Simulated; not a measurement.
**Calculated coordination and 17O quadrupole coupling for WO2 at a changed volume**

Cell: a diffraction structure from the COD, relaxed with PBE at fixed cell and then changed (volume scaled by 1.02, ions relaxed).

Space group P2_1/c (No. 14); a = 5.6003, b = 4.9310, c = 5.7019 Å, β = 120.44°.

| site | Wyckoff | site symmetry | x | y | z |
| --- | --- | --- | --- | --- | --- |
| W | 4e | 1 | 0.7702 | 0.0064 | 0.7842 |
| O5 | 4e | 1 | 0.8874 | 0.7796 | 0.1213 |
| O9 | 4e | 1 | 0.6091 | 0.3011 | 0.9073 |

One atom of each set is listed.

The numbers come from a DFT calculation (PBE, plane waves and PAW, scalar-relativistic, collinear spin, 420 eV cutoff, Γ-centred 8×8×8 k-points, Fermi–Dirac smearing 0.05 eV). Start moments as typed (μB): 2 on each W, none on the rest.

Q(17O) = -25.58 mb.

Problem. Order the O environments from the weakest to the strongest quadrupole coupling.
A. O5: 3 W at 1.97–2.02 Å; also 1 W at 3.22 Å
B. O9: 3 W at 2.02–2.09 Å

Solution. B (1.88 MHz, η = 0.72), A (2.18 MHz, η = 0.60).

At O9 V_zz stands upright on the plane through its three neighbours (within 1°).

The run finds no gap above 0.1 eV (a metal, or nearly one), so the gradients can move by 10 % or more with the k-mesh. Without spin–orbit coupling the gradients at and beside W can be off by some per cent, at some sites by more. The start moments die out, and the run ends without spin.

The run behind this (12 atoms in its input) needed 2.1 min of wall time on 4 threads of Arm Neoverse V2, with a peak memory of 2.6 GiB. The command was `dft run input.yaml --threads 4 --pin off --max-ram 8192MiB --backend cpu --events-out ev --progress --plain --runs-dir out`. The host was shared, so the time is rough. The program was a development build.
